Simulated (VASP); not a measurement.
Runs of VASP 6.6.1 on Fe. The cell holds a slab with vacuum, 7 atoms: a = 2.867 Å, b = 2.483 Å, c = 26.164 Å, α = 90.00°, β = 90.00°, γ = 54.74°. The slab is cut from a database's or a generator's crystal, which needn't be the stable form of the element.

```tsv
level	potentials or basis	further INCAR settings	gap on the mesh (eV)	moment (μB)	largest force (eV/Å)
r2SCAN	VASP PAW PBE potentials, release 64 (Fe)	ALGO = Normal; EDIFF = 1e-06	none	19.10	0.20
LDA	VASP PAW LDA potentials, release 64 (Fe)	ALGO = Fast; EDIFF = 1e-06	none	16.15	0.93
PBE	VASP PAW PBE potentials, release 64 (Fe)	ALGO = Fast; EDIFF = 1e-06	none	16.87	(b)
PBEsol	VASP PAW PBE potentials, release 64 (Fe)	ALGO = Fast; EDIFF = 1e-06	none	16.87	(a)
```

Alike in all rows: task work function; spin collinear, ferromagnetic start; cell as given; k mesh 12 × 12 × 1; cutoff (eV) 520; smearing gaussian 0.1 eV.

Problem. Estimate the missing entries.

Solution. (a) 0.57; (b) 0.25.

Caveats: the PAW data sets were made with another functional, which shifts forces and pressure a little (some runs).

A k mesh can miss the band edges.

A gap of «none» marks a metal or a gap under the smearing width.

Not every run made on this cell is shown here.

Timing: 4 timed runs behind this took 20 to 50 min of wall time each, on one MPI rank of Intel Xeon 6975P-C (Granite Rapids) or Intel Xeon Platinum 8488C (Sapphire Rapids). Launch command: `mpirun -np 1 vasp_std > vasp.out`. The hosts were shared with other jobs.
